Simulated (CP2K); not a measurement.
Crystal: NbW.

```
Nb W
1.0
     3.78916    0.00000    0.00000
     1.89458    3.28151    0.00000
     1.89458    1.09384    3.09384
Nb W
1 1
Direct
  0.00000 0.00000 0.00000
  0.50000 0.50000 0.50000
```

The cell was built by a generator and needn't be a form met in nature.

Base run:

```yaml
Program: CP2K 2026.2
Functional: PBE
Potentials_or_basis: POTENTIAL_UZH Nb GTH-PBE-q13, W GTH-PBE-q14; TZVP-MOLOPT-PBE-GTH basis
Density_cutoff: 6123 eV
k_mesh: 9 × 9 × 9
Occupations: fermi-dirac, width 0.05 eV
Spin: no spin polarisation
```

Its results: band gap on the k mesh none (metal or under the smearing width); pressure 0.2 GPa.

Question: The run is repeated on the same cell with these changes: functional from PBE to PBEsol; eps_default from 1.0E-10 to 1.0E-9. What comes out?

Answer: Band gap on the k mesh none (metal or under the smearing width); pressure -5.0 GPa.

Caveats: the basis of atomic orbitals isn't converged, which shifts pressures, moduli and gaps; the potentials were made for another functional, which shifts forces and pressure (some runs).

Not every run made on this cell is shown here.

Wall-clock times with 2 atoms in the input: PBEsol band structure, 90 s on one thread of Arm Neoverse V1; PBE single point, 1.7 min on one thread of AMD EPYC 9R45 (Zen 5). Launch command of the longer: `OMP_NUM_THREADS=1 cp2k.psmp -i nbw_scf.inp -o nbw_scf.out`. This isn't a like-for-like benchmark. The hosts were shared with other jobs, which can slow a run.
